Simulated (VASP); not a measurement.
# Bi₂Se₃: layer in an electric field

Bi₂Se₃, sheet, 10 atoms in the cell. PBEsol; PAW potentials Se, Bi_d (PBE set).

Vacuum (Å): 10; k-point spacing in the plane (1/Å): 0.25; In-plane mesh in multiples of three: yes; Starting cell: layer relaxed first with the same functional; Layers: 2; Field step (eV/Å): 0.1.

## Input

INCAR.step1:
```
  ALGO = Normal
  AMIN = 0.01
  DIPOL = 0.5 0.5 0.5
  EDIFF = 1E-7
  EFIELD = -0.4
  ENCUT = 320
  GGA = PS
  IDIPOL = 3
  ISMEAR = 0
  KPAR = 4
  LASPH = T
  LCHARG = F
  LDIPOL = T
  LREAL = F
  LWAVE = F
  NELM = 150
  PREC = Accurate
  SIGMA = 0.02
```

INCAR.step2, as INCAR.step1 but for:
```
- EFIELD = -0.4
+ EFIELD = -0.2
```

INCAR.step3 changes the same tag again: EFIELD = -0.1.

INCAR.step4, as INCAR.step3 but for:
```
- EFIELD = -0.1
```

INCAR.step5 to INCAR.step7 change the same tag again: EFIELD = 0.1, 0.2, 0.4.

KPOINTS:
```
Automatic mesh
0
Gamma
  9 9 1
  0 0 0
```

POSCAR:
```
Bi2Se3
1.0
    4.1153693031      0.0000000000      0.0000000000
    2.0576846515      3.5640143625      0.0000000000
    0.0000000000      0.0000000000     27.0796933990
Se Bi
6 4
Direct
    0.0000000000      0.0000000000      0.3135049054
    0.3333333333      0.3333333333      0.4423696109
    0.6666666667      0.6666666667      0.1846401998
    0.3333333333      0.6666666667      0.6864950946
    0.6666666666      1.0000000000      0.8153598002
    1.0000000000      1.3333333334      0.5576303891
    0.3333333333      0.3333333333      0.2424013181
    0.6666666667      0.6666666667      0.3846084926
    0.6666666666      1.0000000000      0.6153915074
    1.0000000000      1.3333333334      0.7575986819
```

Commands (each step's output is kept before the next begins):
```
cat potpaw_PBE.64/Se/POTCAR potpaw_PBE.64/Bi_d/POTCAR > POTCAR
cp INCAR.step1 INCAR
mpirun -np 4 vasp_std > vasp.out
rm WAVECAR CHG
cp INCAR.step2 INCAR
mpirun -np 4 vasp_std > vasp.out
rm WAVECAR CHG
cp INCAR.step3 INCAR
mpirun -np 4 vasp_std > vasp.out
rm WAVECAR CHG
cp INCAR.step4 INCAR
mpirun -np 4 vasp_std > vasp.out
rm WAVECAR CHG
cp INCAR.step5 INCAR
mpirun -np 4 vasp_std > vasp.out
rm WAVECAR CHG
cp INCAR.step6 INCAR
mpirun -np 4 vasp_std > vasp.out
rm WAVECAR CHG
cp INCAR.step7 INCAR
mpirun -np 4 vasp_std > vasp.out
```

## Result

- Polarisability along the normal (Å³ per cell): 21.17
- 4 pi alpha over area (Å): 18.14

Field series:

| EFIELD (eV/Å) | dipole along z (e Å, as printed) | gap on the mesh (eV) |
|---|---|---|
| -0.400 | -0.5880 | 0.432 |
| -0.200 | -0.2939 | 0.514 |
| -0.100 | -0.1470 | 0.546 |
| 0.000 | 0.0000 | 0.560 |
| 0.100 | 0.1470 | 0.546 |
| 0.200 | 0.2939 | 0.515 |
| 0.400 | 0.5878 | 0.430 |

Limits: In strong fields electrons can gather in the vacuum; the last points may hold such a state; spin-orbit coupling, left out here, moves the band edges of Bi compounds by some tenths of an eV; the ions are held, so this is the electronic part of the response; the two layers are stacked at a typed spacing and shift, which needn't be a natural stacking, and only the single layer was relaxed.

VASP 6.6.1 took 1795 s on 4 cores (Intel Xeon Platinum 8488C (Sapphire Rapids)), a shared host.
